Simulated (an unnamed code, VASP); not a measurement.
## MgSe: VASP beside the unnamed code

```
Mg Se
1.0
     3.79638    0.00000    0.00000
     0.00000    3.79638    0.00000
     0.00000    0.00000    5.59745
Mg Se
2 2
Direct
  0.00000 0.00000 0.00000
  0.50000 0.50000 0.50000
  0.50000 0.50000 0.00000
  0.00000 0.00000 0.50000
```

The cell was built by a generator and needn't be a form met in nature.

Alike in both runs: functional PBE; k mesh 8 × 8 × 6; occupations gaussian, width 0.02 eV; no spin polarisation.

The unnamed code relaxed the structure, and its values are those at the end. VASP's run is a single point on that final structure, the one shown.

|  | VASP | unnamed code |
| --- | --- | --- |
| version | VASP 6.6.1 | unnamed code |
| potentials or method | VASP PAW PBE potentials, release 64 (Mg, Se) | scalar-relativistic, plane waves, PAW |
| plane-wave cutoff (eV) | 520 | 420 |
| valence electrons in the cell | 16 | 52 |

The unnamed code gave:

```
gap on the k mesh at the Fermi level (eV) : 1.65
least direct gap on the mesh (eV)         : 1.86
pressure (GPa)                            : 2.5
```

Question: What did VASP give for the same quantities?

Answer: gap on the k mesh at the Fermi level (eV): 1.63; least direct gap on the mesh (eV): 1.84; pressure (GPa): 2.4.

The two sets of potentials don't hold the same shells in valence.

A k mesh can miss the band edges. As with any semilocal functional, this PBE gap is likely too small.
